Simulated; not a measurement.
# Two states of GdTe2Pd2

```xyz
5
Lattice="4.1326 0.0003 -0.0014 0.0003 4.1327 -0.0037 -0.0030 -0.0077 8.7402" Properties=species:S:1:pos:R:3 pbc="T T T"
Pd    0.3871    0.1444    8.4485
Pd    1.9502    1.8725    8.4375
Gd    2.1416    4.0159    6.5197
Te    4.0738    1.9186    5.3170
Te    1.7470    0.0001    3.0877
```

Level: PBE; 420 eV; 4×4×2 (shifted by 0, 0, 0.5 steps) mesh; fermi-dirac occupations (width 0.1 eV); the program, fixed geometry.

State A: no moments (no spin polarisation). State B: Gd3 up (collinear spin).

**Question.** Which state is lower, and how do they differ?

**Answer.** State B is lower by 1528.4 meV an atom at zero smearing; in free energy at this smearing B lies -1445.3 meV an atom from A.

```csv
state,free energy (meV/atom),largest moment in a small sphere (μB),net moment (μB/cell),gap on mesh (eV),pressure (GPa),largest force (eV/Å)
A,1445.3,0.00,0.00,metal,-0.9,3.79
B,0.0,6.86,6.99,metal,-0.3,3.93
```

Origin: a cell with a point defect, so it need not be a known compound. Caveats: the k mesh is coarse if the cell is a metal; atoms or cell far from equilibrium; f shells without a U or exact exchange are poorly placed; open f shell without moments.

Time and hardware: of two timed runs behind this (inputs of 5 atoms), the shorter needed 26 s of wall time and the longer 71 s, on one thread (processor not recorded). The program was a development build.
